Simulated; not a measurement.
An input:

```yaml
crystal:
  lattice:
    - [2.5658911312, 0.0, 0.0]
    - [-1.2829455656, 2.222126903, 0.0]
    - [0.0, 0.0, 4.1369039468]
  atoms:
    - { symbol: Co, position: [0.3333333333, 0.6666666667, 0.25], spin: 1.677 }
    - { symbol: Co, position: [0.6666666667, 0.3333333333, 0.75], spin: 1.677 }
hamiltonian:
  xc: blyp
  pseudopotentials:
    kind: paw
    paw:
      Co: "pseudopotentials/Co.paw"
basis:
  ecutwfc: 420
  fft_grid_basis: typed
kpoints:
  mp_grid: { grid: [23, 23, 13], shift: [0, 0, 0] }
magnetization:
  spin_polarized: true
scf:
  occupations: { method: fermi_dirac, width: 0.05 }
output:
  stress: true
```

Output

```
Engine: dft, x86_64-unknown-linux-gnu
Pseudopotentials: kind: paw
Pseudopotential: Co, paw, valence charge 17, recommended cutoff 420 eV (normal) 
Functional definition: BLYP
  parameter beta = 0.0042
  parameter a = 0.04918
  parameter b = 0.132
  parameter c = 0.2533
  parameter d = 0.349
  exchange = b88_x(beta = beta)
  correlation = lyp_c(a = a, b = b, c = c, d = d)
Crystal: 2 atoms, lattice volume = 23.588 Å³
Basis set: ecut = 420 eV, 463 PW (Γ), exchange–correlation on 36×36×60 points (8 copies of the dense FFT grid, shifted against one another)
Bands: 23, of which v1, the nominal top of the filled ones, is band 17 counted from 1 (16 counted from 0)
Symmetry: 24 space group operations
Space group: P63/mmc (ITA 194), of the structure as read, at distance tolerance 2.9e-5 Å
Magnetic group: BNS 194.263 (UNI 1493), of the structure as read, at distance tolerance 2.9e-5 Å
k-points: 392 of 6877
Non-local potential: Co, projectors of the file, l = 0: 3, l = 1: 2, l = 2: 3, l = 3: 1
PAW form: soft (Blöchl's): semilocal exchange-correlation on the pseudo side does not see the compensation charge
PAW frozen core: Co, regenerated for the run's functional, and the local potential with it (the file was generated under x = pbe(κ = 0.804, μ = 0.2195149727645171), c = pbe(β = 0.06672455060314922))
PAW one-centre angular grid: Co, 590 points (default); XC on 64 Gauss nodes
Initial density: superposition of atomic densities (chi_scale 0.1, normalization cell)
Starting moments: Σ|m| = 3.354 μB on 2 of 2 sites
Initial wavefunctions: pseudopotential atomic-orbital guess
Functional: x = b88, c = lyp
SCF iter   1: F=—  HF=-10267.350800 eV  |F-HF|=—  |Δ(HF+E_count)|=         —  Δρ=1.00e-1 (↑1.21e-2 ↓1.00e-1)  dr2=1.07e0  dr2_m=6.64e-1  M=3.512 μB ∫|m|=3.689 μB  β_m=0.30  ethr=3.10e-3  ⟨swp⟩=5.6  Hψ=68701  notcnv=0
Mixer restart at iter 1: flushing history
SCF iter   2: F=—  HF=-10267.184051 eV  |F-HF|=—  |Δ(HF+E_count)|=   1.67e-1  Δρ=4.72e-2 (↑3.68e-2 ↓4.72e-2)  dr2=3.30e-2  dr2_m=3.77e-1  M=3.492 μB ∫|m|=3.707 μB  β_m=0.44  ethr=3.10e-3  ⟨swp⟩=2.2  Hψ=29557  notcnv=0  defer=257
SCF iter   3: F=—  HF=-10268.034818 eV  |F-HF|=—  |Δ(HF+E_count)|=   8.51e-1  Δρ=1.91e-2 (↑1.46e-2 ↓1.91e-2)  dr2=3.87e-3  dr2_m=6.09e-2  M=3.423 μB ∫|m|=3.690 μB  β_m=0.54  ethr=9.69e-5  ⟨swp⟩=2.6  Hψ=33870  notcnv=0  defer=257
SCF iter   4: F=—  HF=-10268.441589 eV  |F-HF|=—  |Δ(HF+E_count)|=   4.07e-1  Δρ=1.01e-2 (↑8.14e-3 ↓1.01e-2)  dr2=4.84e-2  dr2_m=1.05e-3  M=3.336 μB ∫|m|=3.647 μB  β_m=0.77  ethr=1.14e-5  ⟨swp⟩=2.0  Hψ=37321  notcnv=0  defer=246
SCF iter   5: F=—  HF=-10268.502043 eV  |F-HF|=—  |Δ(HF+E_count)|=   6.05e-2  Δρ=3.56e-3 (↑3.56e-3 ↓1.67e-3)  dr2=4.31e-3  dr2_m=2.15e-4  M=3.296 μB ∫|m|=3.615 μB  β_m=0.88  ethr=1.14e-5  ⟨swp⟩=2.0  Hψ=35980  notcnv=0  defer=240
SCF iter   6: F=—  HF=-10268.508390 eV  |F-HF|=—  |Δ(HF+E_count)|=   6.35e-3  Δρ=1.16e-3 (↑1.16e-3 ↓1.03e-3)  dr2=6.50e-4  dr2_m=1.78e-6  M=3.280 μB ∫|m|=3.606 μB  β_m=0.78  ethr=1.14e-5  ⟨swp⟩=2.5  Hψ=35071  notcnv=0  defer=236
SCF iter   7: F=—  HF=-10268.508293 eV  |F-HF|=—  |Δ(HF+E_count)|=   9.72e-5  Δρ=2.80e-4 (↑2.80e-4 ↓8.94e-5)  dr2=5.09e-6  dr2_m=6.67e-6  M=3.280 μB ∫|m|=3.607 μB  β_m=0.89  ethr=1.91e-6  ⟨swp⟩=1.9  Hψ=23892  notcnv=0  defer=233
SCF iter   8: F=—  HF=-10268.508291 eV  |F-HF|=—  |Δ(HF+E_count)|=   1.50e-6  Δρ=5.45e-5 (↑5.45e-5 ↓2.59e-5)  dr2=1.79e-7  dr2_m=3.30e-7  M=3.280 μB ∫|m|=3.607 μB  β_m=0.91  ethr=1.50e-8  ⟨swp⟩=2.0  Hψ=24048  notcnv=0  defer=233
SCF iter   9: F=—  HF=-10268.508291 eV  |F-HF|=—  |Δ(HF+E_count)|=   7.04e-8  Δρ=1.57e-5 (↑4.28e-6 ↓1.57e-5)  dr2=4.99e-8  dr2_m=1.01e-8  M=3.280 μB ∫|m|=3.607 μB  β_m=0.95  ethr=5.27e-10  ⟨swp⟩=2.0  Hψ=28285  notcnv=0  defer=233
SCF iter  10: F=-10268.508291 eV  HF=-10268.508291 eV  |F-HF|=7.82e-11  |Δ(HF+E_count)|=   1.32e-8  Δρ=9.95e-7 (↑3.98e-7 ↓9.95e-7)  dr2=1.21e-10  dr2_m=7.96e-11  M=3.280 μB ∫|m|=3.607 μB  ethr=1.47e-10  ⟨swp⟩=2.1  Hψ=53897  notcnv=0
SCF 1 converged in 10 iterations: F = -10268.508291 eV  dr2 = 1.21e-10
SCF converged after 10 iterations
Magnetization: 3.2800 μB (18.6400 up, 15.3600 down)
Absolute magnetization: 3.6074 μB (∫|ρ↑−ρ↓|, with the PAW one-centre terms)
Spin contamination: 0.0596 ħ² per cell (⟨S²⟩ above its minimum at these occupations)
Per-site moments (μB) at R_I (Å): [(1.7146808435834673, 1.0494937702717535), (1.7146808435834666, 1.0494937702717535)]
Free energy (F): -10268.508291 eV
Harris-Foulkes:  -10268.508291 eV  (|F-HF|=7.82e-11)
Internal energy: -10268.491436 eV  (E = F + TS)
E sigma→0 (E₀):  -10268.499864 eV
Entropy (-TS):   -0.016855 eV (-8.428 meV/atom)
Fermi energy:    17.327419 eV
--- Per-component energies (eV) ---
  E_band       = -527.509583
  E_kinetic    = 904.303730
  E_local      = -5911.292659  (includes V_loc(G=0)·N_el)
  E_nonlocal   = 908.365299
  E_hartree    = 2476.366430
  E_xc         = -313.320770
  E_vxc        = -402.862999  (∫ρ·V_xc dr)
  E_paw        = -3052.826856  (= ΣΔE_a)
  E_vpaw       = -978.754967  (= ΣTr[D̂ρ^β])
  E_aug_tail   = 0.000124  (compensation charges beyond the density's cutoff)
  E_ewald      = -5280.100915
  E_core_change = 0.014181  (= ΣΔE_core)
  E_smearing   = -0.016855  (= −TS)
  E_closure    = 0.000000  (closes the sum)
  Σ components = -10268.508291   (vs F -10268.508291, Δ=0.00e0)
--- Stress (GPa, compression-positive) ---
       -6.643802      -0.000000       0.000000
       -0.000000      -6.643802       0.000000
        0.000000       0.000000      -6.394498
  P = ⅓ Tr σ = -6.5607 GPa (-65.607 kbar)
```

The BLYP equation of state behind this (2 atoms in its input) needed 5.6 s of wall time on 4 threads (processor not recorded). The program was a development build.
